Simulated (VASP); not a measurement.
Wanted: the native input for a VASP 6.6.1 run.

| Property | Result |
| --- | --- |
| Task | electric field gradients |
| Functional | r2SCAN |
| Potentials or basis | VASP PAW PBE potentials, release 64 (Sb) |
| Cutoff | 520 eV |
| k mesh | 10 × 10 × 10 |
| Occupations | fermi-dirac, width 0.05 eV |
| Spin | no spin polarisation |
| Dipole correction | no |
| Further INCAR settings | ALGO = Normal; EDIFF = 1e-08; NBANDS = 12 |

Crystal: Sb.

```
CELL_PARAMETERS angstrom
0.00000 3.49453 3.49453
3.49453 0.00000 3.49453
3.49453 3.49453 0.00000
ATOMIC_POSITIONS crystal
Sb 0.00000 0.00000 0.00000
Sb 0.25000 0.25000 0.25000
```

This isn't the form of Sb at room conditions, which is rhombohedral.

These files were run (other wordings do the same):

POSCAR

```
Sb
1.0
    0.0000000000      3.4945307669      3.4945307669
    3.4945307669      0.0000000000      3.4945307669
    3.4945307669      3.4945307669      0.0000000000
Sb
2
Direct
    0.0000000000      0.0000000000      0.0000000000
    0.2500000000      0.2500000000      0.2500000000
```

INCAR.step1

```
SYSTEM = Sb
PREC = Accurate
ENCUT = 520
ISMEAR = -1
SIGMA = 0.05
LREAL = .FALSE.
LASPH = .TRUE.
NELM = 80
NBANDS = 12
GGA = PE
ALGO = Normal
EDIFF = 1E-4
LWAVE = .TRUE.
LCHARG = .FALSE.
```

INCAR.step2

```
SYSTEM = Sb
PREC = Accurate
ENCUT = 520
EDIFF = 1E-8
ISMEAR = -1
SIGMA = 0.05
LREAL = .FALSE.
LASPH = .TRUE.
NELM = 80
ALGO = Normal
ISIF = 2
LWAVE = .FALSE.
LCHARG = .FALSE.
METAGGA = R2SCAN
LMIXTAU = .TRUE.
LEFG = .TRUE.
NBANDS = 12
ISTART = 1
```

KPOINTS

```
regular mesh
0
G
  10 10 10
  0 0 0
```

Potentials or basis: VASP PAW PBE potentials, release 64 (Sb).

Command:

```bash
$ cat potpaw_PBE.64/Sb/POTCAR > POTCAR
$ cp INCAR.step1 INCAR
$ mpirun -np 1 vasp_std > vasp.out
$ cp INCAR.step2 INCAR
$ mpirun -np 1 vasp_std > vasp.out
```

It gave:

```json
{
  "Pressure": "-0.6 GPa",
  "Band gap on the k mesh": "none (metal or under the smearing width)"
}
```

Caveat: the PAW data sets were made with another functional, which shifts forces and pressure a little.

Wall time 4.3 min on 1 thread of Intel(R) Xeon(R) Platinum 8175M CPU @ 2.50GHz (Skylake/Cascade Lake) (shared host), peak memory 0.26 GiB.
